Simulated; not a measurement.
# Structure search for Ga3Mo

The calculation used DFT PBE, scalar-relativistic, plane waves, PAW. All cells share a 420 eV cutoff and Γ-centred k meshes spaced at most about 0.3 Å⁻¹ (about 0.25 or finer for metals, 2π included). Spin is collinear in cells that carry moments; the others ran without spin or lost their moments.

Energies over the elements count from the elements' standard structures at the same level, with no fitted energy shifts.

Temperature and zero-point effects are left out. The comparison covers the computed candidates alone. The k mesh leaves some 4 meV/atom of noise in the energy of each metallic cell. Another magnetic order may lie lower.

Invented guesses were relaxed alike, and ends that match in structure, energy and magnetic state were merged. ΔE counts from the first row. Coordination counts all near atoms (those within 1.25 times the shortest distance at each site; a plus sign parts nearer from farther groups; a slash parts the counts of unlike sites). The ends were matched against large subsets of the Crystallography Open Database and the Materials Project, so a missing match doesn't prove that a structure is unreported.

```csv
#,reached from,type and space group,atoms,Å³/atom,coordination,ΔE (meV/atom),gap on mesh (eV),moments,in databases
1,a cell proposed by chemical analogy,P4_2/mnm (No. 136),16,19.9,"Ga 3+5/2+8, Mo 9",0,0.00,none,no match
2,a cell proposed by chemical analogy,"TiAl3 (D0_22), I4/mmm (No. 139)",4,15.5,"Ga 12, Mo 12",36,0.00,"parallel, 0.6 μB",no match
3,Ni3Sn (D0_19) type (P6_3/mmc),"Ni3Sn (D0_19), P6_3/mmc (No. 194)",8,15.6,"Ga 12, Mo 12",177,0.00,none,no match
4,A15 type (Pm-3n),"A15, Pm-3n (No. 223)",8,16.1,"Ga 2+12, Mo 12",249,0.00,none,no match
5,Cu3Au (L1_2) type (Pm-3m),"Cu3Au (L1_2), Pm-3m (No. 221)",4,15.6,"Ga 12, Mo 12",252,0.00,none,no match
6,BiF3 (D0_3) type (Fm-3m),"BiF3 (D0_3), Fm-3m (No. 225)",4,16.3,"Ga 8+6, Mo 8+6",493,0.00,none,no match
```

The lowest: Space group P4_2/mnm (No. 136), tetragonal, a = 6.547 Å, c = 7.417 Å. Ga on a site of symmetry 2/m has 2 Mo at 2.55 Å and 8 Ga at 3.05–3.06 Å; Ga on a site of symmetry m is surrounded by 3 Mo at 2.59–2.73 Å and 5 Ga at 3.05–3.16 Å; Mo is surrounded by 1 Mo at 2.50 Å and 8 Ga at 2.55–2.73 Å. Its energy over the elements is −0.08 eV/atom. A negative formation energy is needed for stability but isn't enough: competing phases decide. An observed structure of this formula, if there is one, may be missing.

Space group P4_2/mnm (No. 136). a = 6.547 Å, b = 6.547 Å, c = 7.417 Å, α = 90.00°, β = 90.00°, γ = 90.00°
| atom | site | symmetry | x | y | z |
| --- | --- | --- | --- | --- | --- |
| Ga | 4c | 2/m.. | 0.5000 | 0.0000 | 0.5000 |
| Ga | 8j | ..m | 0.6705 | 0.3295 | 0.7512 |
| Mo | 4f | m.2m | 0.8650 | 0.1350 | 0.5000 |

The second: Space group I4/mmm (No. 139), tetragonal, a = 3.816 Å, c = 8.498 Å. Ga on a site of symmetry -4m2 is surrounded by 8 Ga at 2.70–2.86 Å and 4 Mo at 2.86 Å; around Ga on a site of symmetry 4/mmm lie 4 Mo at 2.70 Å and 8 Ga at 2.86 Å; around Mo lie 12 Ga at 2.70–2.86 Å. Counting all near atoms, the first has Ga 3+5/2+8, Mo 9 and the second has Ga 12, Mo 12. Cells relaxed within their symmetry can be saddle points. Some types were kept out of the candidates beforehand, so the set may lack a known form.
